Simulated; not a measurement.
# YbO (zincblende): other levels of theory at one geometry

The task here is to estimate one member of a computed series from the others.

Program: an electronic-structure code. Level of theory: DFT at several levels, plane waves, PAW. These are calculated values, not measurements.

### Starting point

Symmetry: F-43m, No. 216, cubic system. The conventional cell has a = 5.224 Å, b = 5.224 Å, c = 5.224 Å, α = 90.00°, β = 90.00°, γ = 90.00°. Around Yb (site symmetry -43m) lie 4 O at 2.26 Å. O (site symmetry -43m) has 4 Yb at 2.26 Å as nearest neighbours.

Coordinates:

```cif
data_structure
_symmetry_space_group_name_H-M 'F-43m'
_symmetry_Int_Tables_number 216
_cell_length_a 5.2238
_cell_length_b 5.2238
_cell_length_c 5.2238
_cell_angle_alpha 90.000
_cell_angle_beta 90.000
_cell_angle_gamma 90.000
_cell_volume 142.55
loop_
_atom_site_label
_atom_site_type_symbol
_atom_site_symmetry_multiplicity
_atom_site_Wyckoff_symbol
_atom_site_fract_x
_atom_site_fract_y
_atom_site_fract_z
_atom_site_occupancy
Yb1 Yb 4 a 0.00000 0.00000 0.00000 1
O1 O 4 d 0.25000 0.25000 0.75000 1
```

This cell comes from an earlier session at PBE: 17.818 Å³/atom at 0.00 GPa, on a 12×12×12 mesh, gap on the mesh 0.21 eV.

Levels to run: PBE+SOC; r²SCAN; PBEsol; LDA; HSE06. Hardware: 2 threads of an Arm CPU, shared host.

Set-up of the first run:

Input file input.yaml:

```yaml
crystal:
  lattice:
    - [0.0, 2.6119025011, 2.6119025011]
    - [2.6119025011, 0.0, 2.6119025011]
    - [2.6119025011, 2.6119025011, 0.0]
  atoms:
    - { symbol: Yb, position: [0.0, 0.0, 0.0] }
    - { symbol: O, position: [0.25, 0.25, 0.25] }
basis:
  ecutwfc: 420
  ecutrho_ratio: 4
kpoints:
  mp_grid: { grid: [12, 12, 12] }
hamiltonian:
  xc: pbe
scf:
  occupations: { method: gaussian, width: 0.05 }
output:
  forces: true
  stress: true
  eigenvalues: true
  populations: true
  hubbard: { sites: [{ species: Yb, l: f }] }
  dos: { projected: true, de: 0.02 }
magnetization:
  noncollinear: true
  spin_orbit: true
```

Among the steps run: PBE+SOC; r²SCAN; PBEsol; LDA; HSE06.

One table of the session follows, with a row left open; its other results are not shown here.

| level | gap on the mesh (eV) | pressure (GPa) |
| --- | --- | --- |
| PBE | 0.21 | 0.0 |
| LDA | 0.18 | -8.0 |
| PBEsol | 0.18 | -4.3 |
| PBE+SOC | 0.08 | -0.4 |
| r²SCAN | ? | ? |
| HSE06 | 1.23 | 1.1 |

**Question.** Estimate the row for r²SCAN.

**Answer.** gap on the mesh (eV): 0.33; pressure (GPa): -2.6. In the column «gap on the mesh (eV)» it lies between PBE (0.21) and HSE06 (1.23).

The pressure runs from -8.0 GPa (LDA) to 1.1 GPa (HSE06); a negative pressure means that level wants a smaller cell, a positive one a larger cell. The gap is widest with HSE06 (1.23 eV) and narrowest with PBE+SOC (0.08 eV). Total energies of different levels have different zeros and can't be compared.

Caveats from the session: Warnings in the runs' records: stress exchange threshold loose, stress scf threshold loose.

Wall times with 2 atoms in the input: PBEsol single point, 4.4 s; LDA single point, 4.8 s; r2SCAN single point, 10 s; PBE single point, 21 s; PBE single point with spin-orbit coupling, 25 s; HSE06 single point, 2 min. They ran on 2 threads of Arm Neoverse V1 (where recorded). The times give a sense of scale, and aren't a controlled comparison. Some machines were shared, and the program was a development build.
